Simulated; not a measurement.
# ZrCl: a short molecular-dynamics run, part 2 of 2

Aim: set ZrCl (a slab, 12 atoms, not relaxed) in motion for 40 steps of 1.5 fs at constant energy, with velocities drawn for 900 K, and see how temperature, energy and positions respond.

DFT PBE, plane waves, PAW, scalar-relativistic, no spin polarisation. The steps go on from the part before.

### Step 5. Frames from the trajectory

Positions (Å) and forces (eV/Å):

```xyz
12
Lattice="3.575 0.000 0.000 1.619 -2.994 0.000 0.000 0.000 35.822" Properties=species:S:1:pos:R:3:forces:R:3 pbc="T T T" time_fs=7.5 T=1390 dE=-0.6975
Cl    0.752   -0.246    5.609   -0.115    0.131    3.647
Cl    0.557   -0.971   14.835   -0.091   -0.416    3.292
Cl    3.814   -2.370   23.929    0.075   -0.154    3.537
Cl    2.528   -1.213    3.647    0.108    0.113   -3.926
Cl    2.206   -2.575   12.593    0.099    0.325   -3.356
Cl    3.817   -0.884   21.798    0.061    0.329   -3.218
Zr    4.216   -1.717    7.947    0.175   -0.091   -5.458
Zr    2.183   -0.140   17.182   -0.103    0.417   -6.502
Zr    1.424   -1.298   26.505   -0.140   -0.138   -2.475
Zr    4.237   -2.380    0.946   -0.070   -0.088    2.461
Zr    2.421   -0.665    9.966   -0.149   -0.058    5.632
Zr    1.846   -1.953   19.105    0.150   -0.370    6.366
12
Lattice="3.575 0.000 0.000 1.619 -2.994 0.000 0.000 0.000 35.822" Properties=species:S:1:pos:R:3:forces:R:3 pbc="T T T" time_fs=15.0 T=3196 dE=-3.2670
Cl    0.730   -0.287    5.707   -0.067    0.380    2.694
Cl    0.511   -0.975   14.918   -0.135   -0.432    3.086
Cl    3.809   -2.419   24.023    0.038   -0.110    3.370
Cl    2.558   -1.179    3.517    0.070    0.070   -3.505
Cl    2.251   -2.594   12.560    0.107    0.313   -3.372
Cl    3.815   -0.850   21.734    0.051    0.251   -3.220
Zr    4.187   -1.678    7.911    0.274   -0.320   -4.313
Zr    2.156   -0.156   17.134   -0.067    0.656   -5.738
Zr    1.480   -1.308   26.502   -0.086   -0.096   -2.596
Zr    4.218   -2.378    0.948   -0.087   -0.102    2.566
Zr    2.437   -0.659   10.002   -0.250   -0.034    5.057
Zr    1.849   -1.957   19.137    0.152   -0.577    5.969
12
Lattice="3.575 0.000 0.000 1.619 -2.994 0.000 0.000 0.000 35.822" Properties=species:S:1:pos:R:3:forces:R:3 pbc="T T T" time_fs=22.5 T=5670 dE=-6.7903
Cl    0.708   -0.322    5.846    0.001    1.066    0.675
Cl    0.463   -0.986   15.048   -0.229   -0.400    2.210
Cl    3.804   -2.469   24.168   -0.038   -0.037    2.869
Cl    2.589   -1.145    3.335    0.062    0.049   -2.873
Cl    2.296   -2.608   12.476    0.100    0.218   -3.083
Cl    3.813   -0.812   21.621    0.045    0.124   -3.021
Zr    4.158   -1.641    7.851    0.288   -1.029   -1.424
Zr    2.128   -0.167   17.052    0.037    0.816   -3.553
Zr    1.535   -1.319   26.483    0.009   -0.062   -2.425
Zr    4.199   -2.376    0.965   -0.093   -0.081    2.400
Zr    2.452   -0.654   10.068   -0.322   -0.025    3.730
Zr    1.853   -1.965   19.203    0.141   -0.638    4.494
12
Lattice="3.575 0.000 0.000 1.619 -2.994 0.000 0.000 0.000 35.822" Properties=species:S:1:pos:R:3:forces:R:3 pbc="T T T" time_fs=30.0 T=7529 dE=-9.4383
Cl    0.686   -0.340    5.993    0.176    2.835   -2.863
Cl    0.412   -1.002   15.210   -0.416   -0.466    0.453
Cl    3.798   -2.520   24.356   -0.196    0.057    1.912
Cl    2.621   -1.109    3.108    0.027   -0.098   -1.872
Cl    2.344   -2.619   12.345    0.069    0.109   -2.402
Cl    3.812   -0.773   21.463    0.016   -0.064   -2.305
Zr    4.132   -1.610    7.783    0.133   -2.797    3.156
Zr    2.101   -0.174   16.949    0.280    0.898   -0.263
Zr    1.590   -1.330   26.449    0.184   -0.086   -1.723
Zr    4.180   -2.375    0.995   -0.046    0.084    1.690
Zr    2.465   -0.649   10.155   -0.341   -0.048    2.017
Zr    1.859   -1.976   19.295    0.113   -0.423    2.200
12
Lattice="3.575 0.000 0.000 1.619 -2.994 0.000 0.000 0.000 35.822" Properties=species:S:1:pos:R:3:forces:R:3 pbc="T T T" time_fs=37.5 T=7944 dE=-10.0263
Cl    0.667   -0.313    6.096    0.408    4.971   -5.824
Cl    0.354   -1.027   15.379   -0.587   -0.652   -1.793
Cl    3.789   -2.569   24.574   -0.448    0.349    0.423
Cl    2.653   -1.076    2.854   -0.161   -0.679   -0.084
Cl    2.392   -2.629   12.178   -0.053    0.041   -1.301
Cl    3.811   -0.734   21.270   -0.077   -0.612   -0.734
Zr    4.106   -1.596    7.734   -0.131   -4.877    6.767
Zr    2.076   -0.175   16.845    0.575    0.942    2.802
Zr    1.647   -1.341   26.406    0.444   -0.355   -0.364
Zr    4.160   -2.373    1.035    0.153    0.674    0.021
Zr    2.476   -0.644   10.255   -0.210   -0.104    0.318
Zr    1.865   -1.989   19.401    0.087    0.302   -0.231
12
Lattice="3.575 0.000 0.000 1.619 -2.994 0.000 0.000 0.000 35.822" Properties=species:S:1:pos:R:3:forces:R:3 pbc="T T T" time_fs=45.0 T=7100 dE=-8.8289
Cl    0.654   -0.214    6.116    0.344    4.457   -4.563
Cl    0.288   -1.060   15.521   -0.267   -0.622   -3.726
Cl    3.774   -2.613   24.796   -0.585    1.204   -1.610
Cl    2.682   -1.054    2.601   -0.601   -1.950    2.801
Cl    2.439   -2.637   11.992   -0.462    0.008    0.523
Cl    3.809   -0.707   21.068   -0.312   -2.139    2.042
Zr    4.080   -1.610    7.722   -0.076   -4.362    5.784
Zr    2.053   -0.171   16.757    0.290    0.836    5.008
Zr    1.706   -1.355   26.361    0.584   -1.205    1.621
Zr    4.141   -2.367    1.075    0.598    1.949   -2.826
Zr    2.486   -0.640   10.356    0.198   -0.095   -1.752
Zr    1.871   -2.000   19.504    0.288    1.918   -3.302
12
Lattice="3.575 0.000 0.000 1.619 -2.994 0.000 0.000 0.000 35.822" Properties=species:S:1:pos:R:3:forces:R:3 pbc="T T T" time_fs=52.5 T=5123 dE=-6.0115
Cl    0.645   -0.048    6.068    0.076    2.109   -1.440
Cl    0.218   -1.103   15.607    0.613   -0.155   -4.848
Cl    3.750   -2.638   24.995   -0.262    2.608   -3.608
Cl    2.702   -1.061    2.389   -1.088   -3.019    5.013
Cl    2.478   -2.646   11.815   -1.339    0.031    2.961
Cl    3.802   -0.713   20.897   -0.695   -4.326    4.831
Zr    4.053   -1.649    7.744    0.204   -2.034    2.718
Zr    2.032   -0.162   16.698   -0.589    0.352    6.140
Zr    1.768   -1.377   26.326    0.262   -2.609    3.605
Zr    4.126   -2.349    1.098    1.087    3.020   -5.023
Zr    2.497   -0.637   10.447    1.062   -0.104   -4.237
Zr    1.879   -1.999   19.589    0.668    4.127   -6.113
12
Lattice="3.575 0.000 0.000 1.619 -2.994 0.000 0.000 0.000 35.822" Properties=species:S:1:pos:R:3:forces:R:3 pbc="T T T" time_fs=60.0 T=3609 dE=-3.8524
Cl    0.638    0.150    5.997   -0.068    0.497    0.435
Cl    0.158   -1.148   15.619    1.254    0.631   -5.217
Cl    3.722   -2.623   25.139    0.100    3.309   -4.734
Cl    2.704   -1.113    2.252   -2.267   -2.065    5.904
Cl    2.497   -2.654   11.683   -2.272    0.063    4.859
Cl    3.785   -0.782   20.797   -1.036   -4.016    5.423
Zr    4.028   -1.701    7.783    0.342   -0.442    0.728
Zr    2.008   -0.151   16.676   -1.210   -0.425    6.461
Zr    1.832   -1.414   26.312   -0.100   -3.309    4.728
Zr    4.118   -2.315    1.092    2.267    2.066   -5.905
Zr    2.515   -0.634   10.512    2.001   -0.118   -6.022
Zr    1.892   -1.975   19.638    0.990    3.811   -6.661
```

### Step 6. Results

The summary covers parts 1 to 2.

| quantity | value |
| --- | --- |
| length | 40 steps of 1.5 fs |
| temperature, first and last step | 900 and 3609 K |
| temperature, second half | mean 6427 K, from 3609 to 7967 K |
| potential energy, second half | -656 meV/atom from the start |
| largest change of the total energy | 1.09 meV/atom |
| mean square displacement, second half | Cl 0.698, Zr 0.132 Å² |

**Reading.** The temperature starts at 900 K and averages 6427 K in the second half, where it ranges from 3609 to 7967 K; the start was no minimum (force components up to 6.5 eV/Å), and the potential energy that it sheds (656 meV/atom) turns into motion. The total energy strays from its start by at most 1.09 meV/atom, 0.2 % of the mean kinetic energy, which is good for a step of 1.5 fs. The atom that moves most swings out by 1.48 Å (the median distance to the nearest neighbour, bonds to H left out, is 2.68 Å), and none ends a neighbour distance from its start. 60 fs on 12 atoms is far too short and small for converged averages.

Cost: the run behind this (12 atoms in its input) took 16 min on 2 threads of Arm Neoverse N1, with a peak memory of 0.97 GiB. Command: `dft run input.yaml --threads 2 --pin off --max-ram 2560MiB --backend cpu --events-out ev --progress --plain --runs-dir out`. The host was shared with other jobs. The program was a development build.
